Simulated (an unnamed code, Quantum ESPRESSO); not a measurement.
# Gate doping of H-SiC-H chair, 1 layer, part 4 of 7

How rigid are the bands of H-SiC-H chair, 1 layer under field-effect doping?

Quantum ESPRESSO 7.5; plane-wave DFT, PBE, GBRV ultrasoft pseudopotentials; geometry by the unnamed code with PAW datasets.

So far. Step 3 (SCF with pw.x: neutral sheet, no gate): The run needed 21 iterations to bring the estimated error under 1e-07 Ry. Step 6 (Band structure: neutral sheet, no gate): Along this path the valence top lies at Γ and the conduction bottom at Γ.

**7. SCF with pw.x: charge -0.0165 e against a gate**

gate = .true. adds a charged plate at zgate that balances tot_charge; a barrier (block_1 to block_2, block_height) keeps the electrons off it, and dipfield leaves the far side free of field. Negative tot_charge adds electrons. The total energies that the log prints beside a gate are not used here.

Contents of g1.in:

```
&control
  prefix = 'g1'
  outdir = './out'
  pseudo_dir = './pseudo'
  calculation = 'scf'
  tprnfor = .true.
  tefield = .true.
  dipfield = .true.
  gate = .true.
/
&system
  ibrav = 0
  nat = 4
  ntyp = 3
  ecutwfc = 40
  ecutrho = 200
  occupations = 'smearing'
  smearing = 'fd'
  degauss = 0.004
  edir = 3
  emaxpos = 0.218953
  eopreg = 0.01
  eamp = 0.0
  zgate = 0.230953
  block = .true.
  block_1 = 0.151314
  block_2 = 0.310592
  block_height = 2.0
  tot_charge = -0.0165
  nbnd = 11
/
&electrons
  conv_thr = 1e-07
  mixing_beta = 0.4
  electron_maxstep = 120
  mixing_mode = 'local-TF'
  startingpot = 'file'
/
ATOMIC_SPECIES
  H   1.0080  h_pbe_v1.4.uspp.F.UPF
  C   12.0110  c_pbe_v1.2.uspp.F.UPF
  Si  28.0850  si_pbe_v1.uspp.F.UPF
CELL_PARAMETERS angstrom
  3.12292900014648 0.00000000000000 0.00000000000000
  -1.56146450007324 2.70453584834199 -0.00000000000000
  0.00000000000000 -0.00000000000000 25.11333333330000
ATOMIC_POSITIONS crystal
  H   0.666666666667 0.333333333333 0.437109687646
  C   0.666666666667 0.333333333333 0.481190903832
  Si  0.333333333333 0.666666666667 0.504088042999
  H   0.333333333333 0.666666666667 0.563674545823
K_POINTS automatic
  12 12 1 0 0 0
```

Run with:

```sh
cp -r out/g0.save out/g1.save
OMP_NUM_THREADS=1 mpirun -n 2 pw.x -nk 2 -in g1.in > g1.out
```

What it wrote:

```text
[banner, memory and clock lines left out]
Program PWSCF v.7.5 starts
[citation notice left out]

[...]
Message from routine setup:
[...]
bravais-lattice index     =            0
     lattice parameter (alat)  =       5.9015  a.u.
     unit-cell volume          =    1431.3829 (a.u.)^3
     number of atoms/cell      =            4
     number of atomic types    =            3
     number of electrons       =        10.02
     number of Kohn-Sham states=           11
     kinetic-energy cutoff     =      40.0000  Ry
     charge density cutoff     =     200.0000  Ry
     scf convergence threshold =      1.0E-07
     mixing beta               =       0.4000
     number of iterations used =            8  local-TF  mixing
     Exchange-correlation= SLA  PW   PBE  PBE
                           (   1   4   3   4   0   0   0)

[...]
PseudoPot. # 1 for H  read from file:
     ./pseudo/h_pbe_v1.4.uspp.F.UPF
     Pseudo is Ultrasoft, Zval =  1.0
     Generated by new atomic code, or converted to UPF format
     Using radial grid of  615 points,  2 beta functions with:
                l(1) =   0
                l(2) =   0
     Q(r) pseudized with  8 coefficients,  rinner =    0.700

     PseudoPot. # 2 for C  read from file:
     ./pseudo/c_pbe_v1.2.uspp.F.UPF
     Pseudo is Ultrasoft + core correction, Zval =  4.0
     Generated by new atomic code, or converted to UPF format
     Using radial grid of  721 points,  4 beta functions with:
                l(1) =   0
                l(2) =   0
                l(3) =   1
                l(4) =   1
     Q(r) pseudized with  8 coefficients,  rinner =    1.100   1.100   1.100

     PseudoPot. # 3 for Si read from file:
     ./pseudo/si_pbe_v1.uspp.F.UPF
     Pseudo is Ultrasoft + core correction, Zval =  4.0
     Generated by new atomic code, or converted to UPF format
     Using radial grid of  899 points,  6 beta functions with:
                l(1) =   0
                l(2) =   0
                l(3) =   1
                l(4) =   1
                l(5) =   2
                l(6) =   2
     Q(r) pseudized with  8 coefficients,  rinner =    0.900   0.900   0.900
                                                       0.900   0.900

     atomic species   valence    mass     pseudopotential
     H                 1.00     1.00800     H ( 1.00)
     C                 4.00    12.01100     C ( 1.00)
     Si                4.00    28.08500     Si( 1.00)

      6 Sym. Ops. (no inversion) found

                                    s                        frac. trans.

      isym =  1     identity

 cryst.   s( 1) = (     1          0          0      )
                  (     0          1          0      )
                  (     0          0          1      )

 cart.    s( 1) = (  1.0000000  0.0000000  0.0000000 )
                  (  0.0000000  1.0000000  0.0000000 )
                  (  0.0000000  0.0000000  1.0000000 )

      isym =  2     120 deg rotation - cryst. axis [0,0,1]

 cryst.   s( 2) = (     0          1          0      )
                  (    -1         -1          0      )
                  (     0          0          1      )

 cart.    s( 2) = ( -0.5000000 -0.8660254  0.0000000 )
                  (  0.8660254 -0.5000000  0.0000000 )
                  (  0.0000000  0.0000000  1.0000000 )

      isym =  3     120 deg rotation - cryst. axis [0,0,-1]

 cryst.   s( 3) = (    -1         -1          0      )
                  (     1          0          0      )
                  (     0          0          1      )

 cart.    s( 3) = ( -0.5000000  0.8660254  0.0000000 )
                  ( -0.8660254 -0.5000000  0.0000000 )
                  (  0.0000000  0.0000000  1.0000000 )

      isym =  4     inv. 180 deg rotation - cart. axis [1,0,0]

 cryst.   s( 4) = (    -1          0          0      )
                  (     1          1          0      )
                  (     0          0          1      )

 cart.    s( 4) = ( -1.0000000  0.0000000  0.0000000 )
                  (  0.0000000  1.0000000  0.0000000 )
                  (  0.0000000  0.0000000  1.0000000 )

      isym =  5     inv. 180 deg rotation - cryst. axis [0,1,0]

 cryst.   s( 5) = (     1          1          0      )
                  (     0         -1          0      )
                  (     0          0          1      )

 cart.    s( 5) = (  0.5000000  0.8660254  0.0000000 )
                  (  0.8660254 -0.5000000  0.0000000 )
                  (  0.0000000  0.0000000  1.0000000 )

      isym =  6     inv. 180 deg rotation - cryst. axis [1,1,0]

 cryst.   s( 6) = (     0         -1          0      )
                  (    -1          0          0      )
                  (     0          0          1      )

 cart.    s( 6) = (  0.5000000 -0.8660254  0.0000000 )
                  ( -0.8660254 -0.5000000  0.0000000 )
                  (  0.0000000  0.0000000  1.0000000 )

[...]
number of k points=    19  Fermi-Dirac smearing, width (Ry)=  0.0040
[...]
Dense  grid:    68187 G-vectors     FFT dimensions: (  27,  27, 216)

     Smooth grid:    48893 G-vectors     FFT dimensions: (  24,  24, 192)

     Adding charged plate to compensate the charge of the system - add_gatefield
     see PRB 89, 245406 (2014), works only for 2D systems perpendicular to z
                                i.e. 3rd lattice vector is (0,0,c)

[...]
estimated scf accuracy    <       0.00004624 Ry

     iteration #  6     ecut=    40.00 Ry     beta= 0.40
[...]
[...]
------------------
[...]
negative rho (up, down):  1.892E-03 0.000E+00

[...]
Dipole               -0.2475 Ry au,         -0.6290 Debye
[...]
total energy              =     -24.00005175 Ry
     estimated scf accuracy    <       0.00003218 Ry

[...]
iteration #  9     ecut=    40.00 Ry     beta= 0.40
[...]
[...]
------------------
[...]
negative rho (up, down):  8.708E-04 0.000E+00

[...]
Dipole               -0.2795 Ry au,         -0.7105 Debye
[...]
total energy              =     -24.00002215 Ry
     estimated scf accuracy    <       0.00000469 Ry

     iteration # 10     ecut=    40.00 Ry     beta= 0.40
[...]
[...]
------------------
[...]
negative rho (up, down):  7.885E-04 0.000E+00

[...]
Dipole               -0.2826 Ry au,         -0.7182 Debye
[...]
total energy              =     -24.00002220 Ry
     estimated scf accuracy    <       0.00000110 Ry

     iteration # 11     ecut=    40.00 Ry     beta= 0.40
[...]
[...]
------------------
[...]
negative rho (up, down):  7.242E-04 0.000E+00

[...]
Dipole               -0.2820 Ry au,         -0.7167 Debye
[...]
total energy              =     -24.00002248 Ry
     estimated scf accuracy    <       0.00000184 Ry

     iteration # 12     ecut=    40.00 Ry     beta= 0.40
[...]
[...]
------------------
[...]
negative rho (up, down):  7.238E-04 0.000E+00

[...]
Dipole               -0.2824 Ry au,         -0.7177 Debye
[...]
End of self-consistent calculation

          k = 0.0000 0.0000 0.0000 (  6041 PWs)   bands (ev):

   -17.4636 -11.1032  -6.4448  -4.1024  -4.1024  -0.1595   1.4897   1.6457
     2.0153   2.6888   3.6595

     occupation numbers
     1.0000   1.0000   1.0000   1.0000   1.0000   0.4659   0.0000   0.0000
     0.0000   0.0000   0.0000

          k = 0.0000 0.0962 0.0000 (  6057 PWs)   bands (ev):

   -17.3580 -11.0260  -6.4128  -4.6570  -4.2471  -0.0382   1.5992   1.9990
     2.1534   2.8188   3.6446

     occupation numbers
     1.0000   1.0000   1.0000   1.0000   1.0000   0.0858   0.0000   0.0000
     0.0000   0.0000   0.0000

[...]
the Fermi energy is    -0.1669 ev

!    total energy              =     -24.00002282 Ry
     estimated scf accuracy    <       0.00000001 Ry
     smearing contrib. (-TS)   =      -0.00018790 Ry
     internal energy E=F+TS    =     -23.99983492 Ry

     The total energy is F=E-TS. E is the sum of the following terms:
     one-electron contribution =    -251.95955272 Ry
     hartree contribution      =     127.76515532 Ry
     xc contribution           =      -9.44298710 Ry
     ewald contribution        =     110.26569702 Ry
     electric field correction =       0.00070004 Ry
     gate field correction     =      -0.62884747 Ry

     convergence has been achieved in  12 iterations

     negative rho (up, down):  7.238E-04 0.000E+00

     Forces acting on atoms (cartesian axes, Ry/au):

     atom    1 type  1   force =     0.00000000   -0.00000000   -0.00529048
     atom    2 type  2   force =     0.00000000   -0.00000000    0.00494662
     atom    3 type  3   force =     0.00000000   -0.00000000   -0.00037262
     atom    4 type  1   force =     0.00000000   -0.00000000    0.00071648
     The non-local contrib.  to forces
     atom    1 type  1   force =     0.00000000    0.00000000    0.16491145
     atom    2 type  2   force =     0.00000000    0.00000000   -0.16052771
     atom    3 type  3   force =     0.00000000   -0.00000000   -0.05276656
     atom    4 type  1   force =     0.00000000    0.00000000   -0.10268961
     The ionic contribution  to forces
     atom    1 type  1   force =    -0.00000000    0.00000000   -4.15134513
     atom    2 type  2   force =    -0.00000000    0.00000000   -2.09742863
     atom    3 type  3   force =     0.00000000   -0.00000000    2.77198119
     atom    4 type  1   force =     0.00000000   -0.00000000    3.47679257
     The local contribution  to forces
     atom    1 type  1   force =    -0.00000000    0.00000000    3.97221892
     atom    2 type  2   force =    -0.00000000    0.00000000    2.22921041
     atom    3 type  3   force =    -0.00000000    0.00000000   -2.75535985
     atom    4 type  1   force =     0.00000000   -0.00000000   -3.38059682
     The core correction contribution to forces
     atom    1 type  1   force =     0.00000000    0.00000000    0.00000000
     atom    2 type  2   force =     0.00000000   -0.00000000    0.00030119
     atom    3 type  3   force =    -0.00000000    0.00000000    0.00360704
     atom    4 type  1   force =     0.00000000    0.00000000    0.00000000
     The Hubbard contrib.    to forces
     atom    1 type  1   force =     0.00000000    0.00000000    0.00000000
     atom    2 type  2   force =     0.00000000    0.00000000    0.00000000
     atom    3 type  3   force =     0.00000000    0.00000000    0.00000000
     atom    4 type  1   force =     0.00000000    0.00000000    0.00000000
     The SCF correction term to forces
     atom    1 type  1   force =     0.00000000   -0.00000000   -0.00002902
     atom    2 type  2   force =     0.00000001   -0.00000001   -0.00013220
     atom    3 type  3   force =     0.00000001   -0.00000000   -0.00009875
     atom    4 type  1   force =    -0.00000000    0.00000000   -0.00000282

     Gate contribution to forces:
     atom    1 type  1   force =    -0.00000000    0.00000000    0.00404005
     atom    2 type  2   force =    -0.00000000    0.00000000    0.01373592
     atom    3 type  3   force =    -0.00000000    0.00000000    0.01247667
     atom    4 type  1   force =    -0.00000000    0.00000000    0.00229991

     Total force =     0.007288     Total SCF correction =     0.000168

[...]
```

This step gave:

* Fermi energy: -0.1669 eV

The run needed 12 iterations to bring the estimated error under 1e-07 Ry.

**8. Density by pp.x**

Contents of g1.rho.in:

```
&inputpp
  prefix = 'g1'
  outdir = './out'
  filplot = 'g1.rho.dat'
  plot_num = 0
/
```

Run with:

```sh
OMP_NUM_THREADS=1 mpirun -n 2 pp.x -in g1.rho.in > g1.rho.out
```

This step gave:

| Property | Result |
| --- | --- |
| electrons by integration | 10.02 e |

The density integrates to 10.017 electrons, as the 10.02 of the input ask.

**9. Potential by pp.x**

The potential should show the barrier, the kink at the plate, the step of the dipole correction and a flat far side.

Contents of g1.pot.in:

```
&inputpp
  prefix = 'g1'
  outdir = './out'
  filplot = 'g1.pot.dat'
  plot_num = 11
/
```

Run with:

```sh
OMP_NUM_THREADS=1 mpirun -n 2 pp.x -in g1.pot.in > g1.pot.out
```

What it wrote:

```text
[banner, memory and clock lines left out]
Program POST-PROC v.7.5 starts
[citation notice left out]

[...]
./out/g1.save/

[...]
negative rho (up, down):  7.238E-04 0.000E+00

     Adding external electric field

     Computed dipole along edir(3) :
        Dipole               -0.2824 Ry au,         -0.7177 Debye
        Dipole field         -0.0025 Ry au,

        Potential amp.        0.2329 Ry
        Total length         46.9827 bohr

     Calling punch_plot, plot_num =  11

     Adding external electric field

     Computed dipole along edir(3) :
        Dipole               -0.2824 Ry au,         -0.7177 Debye
        Dipole field         -0.0025 Ry au,

        Potential amp.        0.2329 Ry
        Total length         46.9827 bohr

     Writing data to file  g1.pot.dat
     Message from routine chdens:
     namelist plot not found or invalid, exiting
```

Electrostatic potential energy of an electron, with the sawtooth; zero at the Fermi level. The potential energy, planar mean by z:

z (Å), potential energy, planar mean (eV) and a bar from the least value:
```
      0.0        2.4 #############
      0.5        2.4 #############
      1.0        2.4 #############
      1.5        2.4 #############
      2.0        2.4 #############
      2.5        2.4 #############
      3.0        2.4 #############
      3.5        2.4 #############
      4.0       23.2 ##########################
      4.5       29.6 ##############################
      5.0       29.6 ##############################
      5.5       29.2 ##############################
      6.0       26.4 ############################
      6.5       26.6 ############################
      7.0       26.8 ############################
      7.5       26.5 ############################
      8.0       -0.1 ###########
      8.5        0.1 ###########
      9.0        0.2 ###########
      9.5        0.4 ############
     10.0        0.3 ############
     10.5       -0.3 ###########
     11.0       -2.0 ##########
     11.5       -3.5 #########
     12.0      -14.8 ##
     12.5      -17.9 
     13.0      -12.2 ####
     13.5       -3.1 #########
     14.0       -0.9 ###########
     14.5        0.7 ############
     15.0        2.0 #############
     15.5        2.3 #############
     16.0        2.3 #############
     16.5        2.4 #############
     17.0        2.4 #############
     17.5        2.4 #############
     18.0        2.4 #############
     18.5        2.4 #############
     19.0        2.4 #############
     19.5        2.4 #############
     20.0        2.4 #############
     20.5        2.4 #############
     21.0        2.4 #############
     21.5        2.4 #############
     22.0        2.4 #############
     22.5        2.4 #############
     23.0        2.4 #############
     23.5        2.4 #############
     24.0        2.4 #############
     24.5        2.4 #############
```

[end of part 4 of 7]

[Logs are printed without paths, hosts, clocks, repeated set-up lines and the standing remarks that a program may print on its own settings, such as how far it seeks lower states.]

[Hosts, paths, dates, database ids (printed as entryN), source tags and the programs' standing remarks are cut or masked in the printed files.]

[Maps of the electrostatic potential energy from the unnamed code leave out the sawtooth potential of an applied field or a dipole correction, so their vacuum need not be flat; planar profiles and work functions include it.]
